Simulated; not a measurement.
SnBi3O: competing structures

Level of theory: DFT PBE, scalar-relativistic, plane waves, PAW. All cells share a 420 eV cutoff and Γ-centred k meshes spaced at most about 0.3 Å⁻¹ (about 0.25 or finer for metals, 2π included). No spin polarisation.

Energies over the elements count from the elements' standard structures at the same level (O₂ as a molecule), with no fitted energy shifts. The references include grey tin.

All energies are static (0 K, no zero-point motion). The comparison covers the computed candidates alone. Spin–orbit coupling, which can matter for Bi, is left out.

Invented guesses were relaxed alike, and ends that match in structure were merged. ΔE counts from the first row. Coordination counts Bi or Sn atoms around O (for each partner element, those within 1.25 times its shortest distance or 1.15 times the sum of covalent radii, where it is the nearest in units of that sum or under 1.3; the shortest distance is added where it is long for a bond). The ends were matched against large subsets of the Crystallography Open Database and the Materials Project, so a missing match doesn't prove that a structure is unreported.

```csv
#,reached from,type and space group,atoms,Å³/atom,coordination,ΔE (meV/atom),gap on mesh (eV),in databases
1,Sr3BiN type (Pm-3m),"antiperovskite, Pm-3m (No. 221)",5,25.8,O 6 from 2.5 Å,0,0.00,no match
2,random cell,P4mm (No. 99),5,42.3,O 2,22,0.00,no match
3,random cell,P6/mmm (No. 191),5,30.7,O 2,89,0.00,no match
4,random cell,P4/mmm (No. 123),5,31.7,O 2,305,0.00,no match
5,KRhO3 type (Pm-3m),"antiperovskite, Pm-3m (No. 221)",5,38.7,O 12 from 4.1 Å,1298,0.00,no match
```

The lowest: Space group Pm-3m (No. 221), cubic, a = 5.055 Å. Sn is surrounded by 12 Bi at 3.57 Å; Bi is surrounded by 2 O at 2.53 Å, 4 Sn at 3.57 Å and 8 Bi at 3.57 Å; around O lie 6 Bi at 2.53 Å. Its energy over the elements is −0.10 eV/atom. A negative formation energy is needed for stability but isn't enough: competing phases decide. An observed structure of this formula, if there is one, may be missing.

```cif
data_structure
_symmetry_space_group_name_H-M 'P 1'
_symmetry_Int_Tables_number 1
_cell_length_a 5.0549
_cell_length_b 5.0549
_cell_length_c 5.0549
_cell_angle_alpha 90.000
_cell_angle_beta 90.000
_cell_angle_gamma 90.000
_cell_volume 129.16
loop_
_atom_site_label
_atom_site_type_symbol
_atom_site_fract_x
_atom_site_fract_y
_atom_site_fract_z
_atom_site_occupancy
Sn1 Sn 0.00000 0.00000 0.00000 1
Bi1 Bi 0.50000 0.50000 0.00000 1
Bi2 Bi 0.00000 0.50000 0.50000 1
Bi3 Bi 0.50000 0.00000 0.50000 1
O1 O 0.50000 0.50000 0.50000 1
```

The second: Space group P4mm (No. 99), tetragonal, a = 5.038 Å, c = 8.323 Å. Around Sn lie 1 O at 1.98 Å and 4 Bi at 3.26 Å; around Bi on a site of symmetry 2mm lie 2 Sn at 3.26 Å, 2 Bi at 3.29 Å and 4 Bi at 3.56 Å; Bi on a site of symmetry 4mm has 1 O at 2.17 Å and 4 Bi at 3.29 Å; around O lie 1 Sn at 1.98 Å and 1 Bi at 2.17 Å. Counting Bi or Sn atoms around O, the first has O 6 from 2.5 Å and the second has O 2. Cells relaxed within their symmetry can be saddle points.

```cif
data_structure
_symmetry_space_group_name_H-M 'P4mm'
_symmetry_Int_Tables_number 99
_cell_length_a 5.0382
_cell_length_b 5.0382
_cell_length_c 8.3234
_cell_angle_alpha 90.000
_cell_angle_beta 90.000
_cell_angle_gamma 90.000
_cell_volume 211.28
loop_
_atom_site_label
_atom_site_type_symbol
_atom_site_symmetry_multiplicity
_atom_site_Wyckoff_symbol
_atom_site_fract_x
_atom_site_fract_y
_atom_site_fract_z
_atom_site_occupancy
Sn1 Sn 1 b 0.50000 0.50000 0.11303 1
Bi1 Bi 2 c 0.50000 0.00000 0.86473 1
Bi2 Bi 1 b 0.50000 0.50000 0.61123 1
O1 O 1 b 0.50000 0.50000 0.35105 1
```

Some types were kept out of the candidates beforehand, so the set may lack a known form.
